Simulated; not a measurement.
An ordered 4-atom cell of CdHgS2 on the zincblende lattice (P-4m2), relaxed with r2SCAN. It is tetragonal, P-4m2 (No. 115); a = 4.181 Å, c = 5.884 Å in the conventional setting, 25.71 Å³ an atom. Around Cd lie 4 S at 2.54 Å; around S lie 2 Cd at 2.54 Å and 2 Hg at 2.57 Å; around Hg lie 4 S at 2.57 Å.

```cif
data_structure
_symmetry_space_group_name_H-M 'P-4m2'
_symmetry_Int_Tables_number 115
_cell_length_a 4.1809
_cell_length_b 4.1809
_cell_length_c 5.8843
_cell_angle_alpha 90.000
_cell_angle_beta 90.000
_cell_angle_gamma 90.000
_cell_volume 102.85
loop_
_atom_site_label
_atom_site_type_symbol
_atom_site_symmetry_multiplicity
_atom_site_Wyckoff_symbol
_atom_site_fract_x
_atom_site_fract_y
_atom_site_fract_z
_atom_site_occupancy
Cd1 Cd 1 a 0.00000 0.00000 0.00000 1
S1 S 2 g 0.00000 0.50000 0.24656 1
Hg1 Hg 1 c 0.50000 0.50000 0.50000 1
```

The questions ask for values computed with a plane-wave code on this geometry. (Calculated; non-magnetic; the phase may be known or hypothetical.)

Question: What gap does r2SCAN give, and where are the band edges?

Answer: The r2SCAN gap is direct at Γ: 0.62 eV.

Question: Estimate the gap with PBE on 6×6×4.

Answer: The PBE gap is direct at Γ: 0.27 eV. The gap differs by -0.35 eV from r2SCAN's.

Question: What does PBE+SOC give for the gap (6×6×4 mesh)?

Answer: PBE+SOC gives a direct gap of 0.25 eV at Γ. Spin-orbit coupling itself accounts for -0.02 eV. The gap differs by -0.37 eV from r2SCAN's.

Question: What does HSE06 give for the gap (4×4×4 mesh)?

Answer: HSE06 gives a direct gap of 1.20 eV at Γ. The gap differs by +0.58 eV from r2SCAN's.

Only the levels marked +SOC include spin-orbit coupling.

The meshes of the hybrids are coarse, so their gaps aren't converged to the digits shown.

Time and hardware: 6 timed runs behind this (inputs of 4 atoms) took 11 s to 2 min of wall time each (median 31 s), on 2 threads of Intel Xeon Platinum 8259CL (Skylake/Cascade Lake). Among them: PBE band structure, 11 s; r2SCAN single point, 14 s; PBE relaxation, 31 s; r2SCAN relaxation, 39 s; HSE06 single point, 2 min. Launch command: `dft run input.yaml --threads 2 --pin off --max-ram 2211MiB --backend cpu --events-out ev --progress --plain --runs-dir out`. This isn't a like-for-like benchmark. The hosts were shared, so the times are rough. The program was a development build.
